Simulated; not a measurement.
## BeH2O2 — core-electron binding energies

Cell: a structure deposited in the COD, its atoms then relaxed with PBE in this cell, repeated to a supercell; a hole's nearest image is 6.5 Å away.

```cif
data_BeH2O2
_symmetry_space_group_name_H-M 'P2_12_12_1'
_symmetry_Int_Tables_number 19
_cell_length_a 4.5336
_cell_length_b 4.6255
_cell_length_c 7.0384
_cell_angle_alpha 90.000
_cell_angle_beta 90.000
_cell_angle_gamma 90.000
loop_
_atom_site_label
_atom_site_type_symbol
_atom_site_symmetry_multiplicity
_atom_site_Wyckoff_symbol
_atom_site_fract_x
_atom_site_fract_y
_atom_site_fract_z
Be1 Be 4 a 0.0426 0.6927 0.6260
H9 H 4 a 0.2764 0.0904 0.5790
H17 H 4 a 0.3532 0.4114 0.7852
O25 O 4 a 0.1715 0.1139 0.0563
O33 O 4 a 0.1562 0.3945 0.7260
```

One atom of each set is listed; the run and its k-mesh use a cell of 40 atoms with edges of 8.42, 8.37, 6.48 Å.

The numbers come from a DFT calculation (PBE, plane waves and PAW, scalar-relativistic, 420 eV cutoff, Γ-centred 3×3×3 k-points, fixed occupations).

Each value is a total-energy difference between the cell with one core hole and the ground state (ΔSCF), counted from the top of the valence band. The cell with the hole is spin-polarised, as the shell with the hole is left with one unpaired spin. The periodic images are corrected with the calculated ε∞ = 2.53, 2.49, 2.48.

Problem. Give the O 1s lines of each distinct site.

Solution. 

```tsv
line	atom	first shell	E_B (eV)	shift from the lowest of its kind (eV)
O 1s	25	1 H at 0.99 Å, 2 Be at 1.65 Å; also 1 H at 1.83 Å	528.7	0.00
O 1s	33	1 H at 0.99 Å, 2 Be at 1.63–1.66 Å; also 1 H at 1.83 Å	528.8	0.03
```

The program doubts some values: the potential far from the hole hasn't levelled off. Shifts between sites are good to a few tenths of an eV; absolute PBE values can be off by an eV or more. Multiplets, satellites and widths aren't calculated.

The run took 5.3 min of wall time (5.2 min of CPU time) and 1.2 GiB at its peak, on 1 thread of Intel Xeon Platinum 8488C (Sapphire Rapids) (x86_64; 16 cores open to the job, memory cap 3.0 GiB, no GPU), a shared host with a load of 0.9 a core.
